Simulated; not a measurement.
The cell is an ordered 8-atom cell of AlIn3N4 on the zincblende lattice (R3m); cell and atoms were relaxed with r2SCAN. The symmetry is R3m (No. 160, trigonal); a = 3.418 Å, c = 33.840 Å in the conventional setting, 14.27 Å³ an atom. Around Al lie 4 N at 1.86–2.04 Å; around In lie 4 N at 2.13–2.19 Å; around In lie 4 N at 2.13–2.15 Å; around N lie 3 Al at 2.04 Å and 1 In at 2.19 Å; around N lie 4 In at 2.13–2.15 Å; around N lie 1 Al at 1.86 Å and 3 In at 2.13 Å.

The questions ask for values computed with an electronic-structure code on this geometry. No magnetic order and no zero-point or thermal motion; the cell was built from a prototype and may be hypothetical.

Problem. What gap does PBE give, and where are the band edges?

Solution. With PBE the gap is 0.13 eV and direct, at Γ.

Problem. How does the gap change from PBE to PBE+SOC (8×8×8)?

Solution. With PBE+SOC the gap is 0.13 eV and direct, at Γ. The gap differs by 0.00 eV from PBE's.

Problem. How does the gap change from PBE to r2SCAN (8×8×8)?

Solution. With r2SCAN the gap is 0.43 eV and direct, at Γ. The gap differs by +0.30 eV from PBE's.

Problem. How does the gap change from PBE to HSE06 (6×6×6)?

Solution. The HSE06 gap is direct at Γ: 1.09 eV. The gap differs by +0.96 eV from PBE's.

Problem. What do these levels agree on?

Solution. r2SCAN covers 32 % of the step from PBE to HSE06, while HSE06 needs about 19 times r2SCAN's rough cost (on a coarser mesh). Spin-orbit coupling moves the least or the direct gap by up to 0.01 eV, so it can be left out where a tenth of an eV counts. All these functionals give a gap of the same kind, direct.

Only the levels marked +SOC include spin-orbit coupling.

Small gaps with spin-orbit coupling can be splittings of inverted bands, not the fundamental gap; semilocal functionals often invert bands that the real crystal keeps in order.

Cost: 6 timed runs behind this (inputs of 8 atoms) took 5.1 s to 3.9 min of wall time each (median 36 s), on 4 threads of Intel Xeon 6975P-C (Granite Rapids). For example: PBE band structure, 5.1 s; r2SCAN single point, 12 s; PBE relaxation, 36 s; r2SCAN relaxation, 38 s; HSE06 single point, 3.9 min. Launch command: `dft run input.yaml --threads 4 --pin off --max-ram 6451MiB --backend cpu --events-out ev --progress --plain --runs-dir out`. This isn't a like-for-like benchmark. The hosts were shared, and the program was a development build.
